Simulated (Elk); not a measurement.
**CuO: equation of state with LDA**

CuO:

```
Cu O
1.0
     2.83633    0.00000    0.00000
    -1.41816    2.45633    0.00000
     0.00000    0.00000    2.76811
Cu O
1 1
Direct
  0.00000 0.00000 0.00000
  0.66667 0.33333 0.50000
```

Measurements of this composition are mostly on another form, of space group No. 15.

```
Program             : Elk 11.2.3 (patched build)
Task                : equation of state
Functional          : LDA
Potentials or basis : APW+lo converged
rgkmax              : 10
k mesh              : 11 × 11 × 10
Occupations         : fermi-dirac, width 0.05 eV
Spin                : no spin polarisation
```

```yaml
Equilibrium_volume: "8.80 Å³/atom (rough: see the caveat)"
Bulk_modulus_at_fixed_shape_and_positions: 223 GPa (rough)
```

Energy against volume, from the lowest point:
```tsv
volume (Å³/atom)	energy (meV/atom)
9.064	0.00
9.257	9.76
9.450	23.88
9.643	41.84
9.836	63.18
10.028	87.49
10.221	114.41
```

All runs of the series together: 46 min on 2 threads of Arm Neoverse V2, on a shared host.

Caveat: the minimum lies near or beyond the end of the volumes run; the cell was scaled at fixed shape and fractional positions, which overstates the stiffness of a crystal with free parameters, most of all of layers and chains; the run has no spin polarisation.
